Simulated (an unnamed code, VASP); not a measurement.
**Cr in VASP and in the unnamed code**

```xyz
1
Lattice="-1.4243 1.4243 1.4243 1.4243 -1.4243 1.4243 1.4243 1.4243 -1.4243" Properties=species:S:1:pos:R:3 pbc="T T T"
Cr    0.0000    0.0000    0.0000
```

Alike in both runs: task single point; functional PBE; k mesh 15 × 15 × 15; occupations fermi-dirac, width 1 eV; no spin polarisation.

|  | VASP | unnamed code |
| --- | --- | --- |
| version | VASP 6.6.1 | unnamed code |
| potentials or method | VASP PAW PBE potentials, release 64 (Cr_pv) | plane waves (420 eV) with PAW, scalar-relativistic |
| plane-wave cutoff (eV) | 520 | 420 |
| valence electrons in the cell | 12 | 14 |

The unnamed code gave:

```
pressure (GPa) : 36.3
```

Question: Estimate VASP's values.

Answer: Pressure (GPa): 36.2.

The two sets of potentials don't hold the same shells in valence.

Caveats: the run has no spin polarisation. Spin polarisation is off, so any magnetic state and its effect on volume and gap are missing.

Cost of the runs:

- unnamed code: 2 s of wall time on 1 thread of an Intel Xeon Platinum 8259CL (Skylake/Cascade Lake), started by `dft run input.yaml --threads 1 --pin off --max-ram 3584MiB --backend cpu --events-out ev --progress --plain --runs-dir out`.

Each time is that of a single run on a host shared with other jobs, which can slow it. A run may also have computed things that aren't shown. The unnamed code was a development build.
